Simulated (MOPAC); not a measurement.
# How the settings of MOPAC move a run on GaN

Simulated with MOPAC 23.2.5. This is a test of settings. The cell was built from a prototype and was relaxed with r2SCAN in plane waves (unnamed code). Not every such cell is a known phase. All runs are without spin polarisation.

Space group P6_3/mmc (No. 194), hexagonal; a = 2.967 Å, c = 5.033 Å in the conventional setting, 9.59 Å³ an atom. Around Ga lie 6 N at 2.13 Å and 2 Ga at 2.52 Å; around N lie 6 Ga at 2.13 Å.

The base run uses PM7 on a cluster of 128 atoms.

```
PM7 1SCF GRADIENTS AUX(PRECISION=6) THREADS=1
crystal as a cluster of 4x4x2 conventional cells

Ga 0.000000 1 0.000000 1 0.000000 1
Ga 0.000000 1 0.000000 1 2.516463 1
N -0.000000 1 1.713116 1 1.258231 1
N 1.483602 1 0.856558 1 3.774694 1
Ga 0.000000 1 0.000000 1 5.032926 1
Ga 0.000000 1 0.000000 1 7.549388 1
N -0.000000 1 1.713116 1 6.291157 1
N 1.483602 1 0.856558 1 8.807620 1
Ga -1.483602 1 2.569674 1 0.000000 1
Ga -1.483602 1 2.569674 1 2.516463 1
N -1.483602 1 4.282789 1 1.258231 1
N -0.000000 1 3.426232 1 3.774694 1
Ga -1.483602 1 2.569674 1 5.032926 1
Ga -1.483602 1 2.569674 1 7.549388 1
N -1.483602 1 4.282789 1 6.291157 1
N -0.000000 1 3.426232 1 8.807620 1
Ga -2.967204 1 5.139347 1 0.000000 1
Ga -2.967204 1 5.139347 1 2.516463 1
N -2.967204 1 6.852463 1 1.258231 1
N -1.483602 1 5.995905 1 3.774694 1
Ga -2.967204 1 5.139347 1 5.032926 1
Ga -2.967204 1 5.139347 1 7.549388 1
N -2.967204 1 6.852463 1 6.291157 1
[... 91 lines left out ...]
N 5.934407 1 6.852463 1 1.258231 1
N 7.418009 1 5.995905 1 3.774694 1
Ga 5.934407 1 5.139347 1 5.032926 1
Ga 5.934407 1 5.139347 1 7.549388 1
N 5.934407 1 6.852463 1 6.291157 1
N 7.418009 1 5.995905 1 8.807620 1
Ga 4.450805 1 7.709021 1 0.000000 1
Ga 4.450805 1 7.709021 1 2.516463 1
N 4.450805 1 9.422137 1 1.258231 1
N 5.934407 1 8.565579 1 3.774694 1
Ga 4.450805 1 7.709021 1 5.032926 1
Ga 4.450805 1 7.709021 1 7.549388 1
N 4.450805 1 9.422137 1 6.291157 1
N 5.934407 1 8.565579 1 8.807620 1
Tv 11.868814 1 0.000000 1 0.000000 1
Tv -5.934407 1 10.278695 1 0.000000 1
Tv 0.000000 1 0.000000 1 10.065851 1
```

Command: `mopac run.mop`. It took 9.8 s on 1 thread of Arm Neoverse V1, on a shared host, peak memory 0.05 GiB.

It converged with a gap of 0.06 eV. MOPAC's gap is a Hartree-Fock orbital gap, usually far wider than a measured one, and its energy is the heat of formation.

Each further run moved one setting: method (Hamiltonian); CUTOFP (reach of the lattice sums in Å); SCFCRT (SCF criterion); cluster (size of the cluster in conventional cells). Changes are from the base run, which isn't itself converged in every setting; energies of another Hamiltonian, functional, basis or charge aren't compared.

```tsv
setting	how it ended	gap change (eV)	energy change (meV/atom)	time (s)
method = MNDO	converged	4.60	–	9.6
method = PM3	converged	3.47	–	27
method = PM6-ORG	refused	–	–	0.06
CUTOFP = 10	converged	-0.05	67.6	3.7
SCFCRT = 1e-2 (poor on purpose)	converged	-0.01	0.1	7.9
cluster = 1x1x1 (poor on purpose)	refused	–	–	0.06
```

With method = PM6-ORG nothing was computed: the Hamiltonian has no parameters for an element here. SCFCRT = 1e-2 changes nothing that matters here. With cluster = 1x1x1 nothing was computed: the program stopped at its input check.

The end of the log, shortened, for method = PM6-ORG:

```
    T2 =    -5.9344070     10.2786950      0.0000000
    T3 =     0.0000000      0.0000000     10.0658510
          CARTESIAN COORDINATES
    NO.       ATOM           X           Y           Z
          DATA ARE NOT AVAILABLE FOR ELEMENT NO. 31
          Parameters for some elements are missing
           Empirical Formula: N64 Ga64  =   128 atoms
 *     Error and normal termination messages reported in this calculation     *
 * Parameters for some elements are missing                                   *
 * JOB ENDED NORMALLY                                                         *
 TOTAL JOB TIME:             0.01 SECONDS
 == MOPAC DONE ==
```

Spin-orbit coupling is left out.
